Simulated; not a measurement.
This run works on a generated trial structure, not on a known crystal.

Input and command of a plane-wave DFT calculation:

```yaml
crystal:
  lattice:
    - [-2.18555309, 2.18555309, 7.31173009]
    - [2.18555309, -2.18555309, 7.31173009]
    - [2.18555309, 2.18555309, -7.31173009]
  atoms:
    - { symbol: Rb, position: [0.63597298, 0.63597298, 0.0] }
    - { symbol: Rb, position: [0.36402702, 0.36402702, 0.0] }
    - { symbol: Zr, position: [0.0, 0.0, 0.0] }
    - { symbol: H, position: [0.82674253, 0.82674253, 0.0] }
    - { symbol: H, position: [0.17325747, 0.17325747, 0.0] }
    - { symbol: H, position: [0.5, 0.0, 0.5] }
    - { symbol: H, position: [0.0, 0.5, 0.5] }
basis:
  ecutwfc: 420
kpoints:
  mp_grid: { grid: [4, 4, 4] }
hamiltonian:
  xc: pbe
scf:
  occupations: { method: gaussian, width: 0.15 }
  lower_state_search: "off"
output:
  forces: true
  stress: true
  eigenvalues: true
relax:
  adjacent_minimum: "off"
  f_tol: 0.08
  max_steps: 16
  cell: { stress_tol: 0.8 }
```

```bash
dft run input.yaml --threads 1 --pin off --max-ram 2560MiB --backend cpu --events-out ev --progress --plain --runs-dir out
```

Processor: Intel(R) Xeon(R) Processor @ 2.50GHz (Skylake/Cascade Lake), 1 thread, on a host shared with other jobs.

**Question.** How long does it run, and how much memory does it take?

**Answer.** About 93 s, peak memory 0.42 GiB. It solves 24 bands at 13 k points (after reduction by symmetry) with about 2533 plane waves (on the last cell), in 39 SCF iterations over 6 ionic steps.
